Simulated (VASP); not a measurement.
**ZnO in VASP: one cell, several levels of theory**

Aim: gap, levels, forces and stress of ZnO built on the rocksalt prototype, strained and with displaced atoms at fixed geometry. Runs: PBE, r2SCAN. This is a trial cell built on a prototype, not taken from a measured structure, and it needn't be the compound's ground state.

Code: VASP 6.6.1. PAW datasets, plane waves. (Calculated; spin-unpolarised; the phase may be known or hypothetical.)

## (1) Starting point

Space group P1 (No. 1), triclinic; a = 2.899 Å, b = 2.962 Å, c = 2.984 Å, α = 61.0°, β = 61.6°, γ = 61.4° in the conventional setting, 9.33 Å³ an atom. Zn has 6 O at 2.05–2.19 Å; O has 6 Zn at 2.05–2.19 Å.

As a file:

```
CELL_PARAMETERS angstrom
-0.04470 2.11380 2.07400
2.04970 -0.02140 2.05060
2.08940 2.13000 -0.06100
ATOMIC_POSITIONS crystal
Zn 0.01530 0.98890 0.00770
O 0.48450 0.50220 0.51260
```

## (2) PBE

File INCAR:

```
ENCUT = 520.000000
SIGMA = 0.020000
EDIFF = 1.00e-07
GGA = PE
PREC = Accurate
IBRION = -1
ISIF = 2
ISMEAR = -1
NBANDS = 16
NELM = 120
NSW = 0
LASPH = .TRUE.
LCHARG = .FALSE.
LWAVE = .FALSE.
LREAL = .FALSE.
```

File KPOINTS:

```
KPOINTS created by Atomic Simulation Environment
0
Gamma
8 8 8
0 0 0
```

File POSCAR:

```
Zn O
 1.0000000000000000
    -0.0447000000000000    2.1137999999999999    2.0739999999999998
     2.0497000000000001   -0.0214000000000000    2.0506000000000002
     2.0893999999999999    2.1299999999999999   -0.0610000000000000
 Zn  O
   1   1
Cartesian
  2.0423527999999997  0.0275796800000000  2.0591008400000002
  2.0787286300000001  2.1052270199999996  2.0033957199999999
```

Potentials: the recommended PBE PAW datasets, 18 valence electrons in the neutral cell.

## (3) r2SCAN at this geometry

Changes to INCAR since step 2:

```diff
@@ -3,3 +3,4 @@
 EDIFF = 1.00e-07
-GGA = PE
+ALGO = Normal
+METAGGA = R2SCAN
 PREC = Accurate
```

KPOINTS is that of step 2.

POSCAR is that of step 2.

What does the calculation give? Wanted: for each run, gap; pressure; largest force.

As calculated:

```
 level  gap (eV)  pressure (GPa)  largest force (eV/Å)
   PBE     1.01*           18.82                 0.313
r2SCAN     1.65*           10.76                 0.306
```

A star marks a gap among the mesh's points alone.

**Reading.** The gap runs from 1.01 eV (PBE) to 1.65 eV (r2SCAN). At this one volume the pressure spans 10.8 GPa (r2SCAN) to 18.8 GPa (PBE): PBE wants the largest cell and r2SCAN the smallest. Forces up to 0.31 eV/Å (PBE) show atoms off their equilibrium places at that level; the least is 0.306 eV/Å (r2SCAN).
